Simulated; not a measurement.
# Stability checks on a candidate for Hf₂ZrTe₆

The structure comes from a generated guess, relaxed at this level; another structure or a mixture of phases may lie lower.

Level of theory: DFT PBE, scalar-relativistic, plane waves, PAW. Cutoff 420 eV, Γ-centred 6×6×6 mesh (9-atom cell), Gaussian smearing of 0.10 eV, no spin polarisation.

```yaml
crystal:
  lattice:
    - [6.89491, 0.00000, 0.00000]
    - [-3.44745, 5.97117, 0.00000]
    - [0.00000, 0.00000, 7.15805]
  atoms:
    - { symbol: Zr, position: [0.00000, 0.00000, 0.00000] }
    - { symbol: Hf, position: [0.66667, 0.33333, 0.00000] }
    - { symbol: Hf, position: [0.33333, 0.66667, 0.00000] }
    - { symbol: Te, position: [0.33547, 0.33547, 0.75165] }
    - { symbol: Te, position: [0.00000, 0.66453, 0.75165] }
    - { symbol: Te, position: [0.66453, 0.00000, 0.75165] }
    - { symbol: Te, position: [0.00000, 0.33547, 0.24835] }
    - { symbol: Te, position: [0.66453, 0.66453, 0.24835] }
    - { symbol: Te, position: [0.33547, 0.00000, 0.24835] }
```

The zero of energy is the elements' standard structures at the same level; no fitted shifts are applied.

Problem. These tests were run: energy against the elements; phonons at Γ; elastic tensor. What do they show?

Solution.

```csv
test,result
energy against the elements,−0.85 eV/atom
phonons at Γ,lowest optical mode 55 cm⁻¹
elastic tensor,least eigenvalue 5 GPa
```

It fails none of these tests outright. Whether a mixture of other phases lies lower isn't tested here. Phonons away from Γ weren't computed. Undecided within the accuracy: elastic tensor.

No dispersion correction is applied, so the spacing and binding between layers, chains or molecules are poorly described. These runs have no spin–orbit coupling, which can matter for Hf and Te. The reference form of Te is held partly by dispersion forces, which this level lacks. The run for the phonons used a 6×6×6 k mesh and Fermi–Dirac smearing of 0.15 eV. The run for the elastic tensor used a 6×6×6 k mesh and Fermi–Dirac smearing of 0.15 eV.

Wall-clock times, where recorded: PBE single point (2 runs, 9 atoms), 4.1 to 14 s each; PBE cell relaxation (9 atoms), 26 s; PBE elastic-constant run (9 atoms), 16 min; PBE phonon run, 32 min. They ran on 4 threads of Arm Neoverse V2. Launch command: `dft run input.yaml --threads 4 --pin off --max-ram 8192MiB --backend cpu --events-out ev --progress --plain --runs-dir out`. Each time covers all that its run computed. The hosts were shared, and the program was a development build.
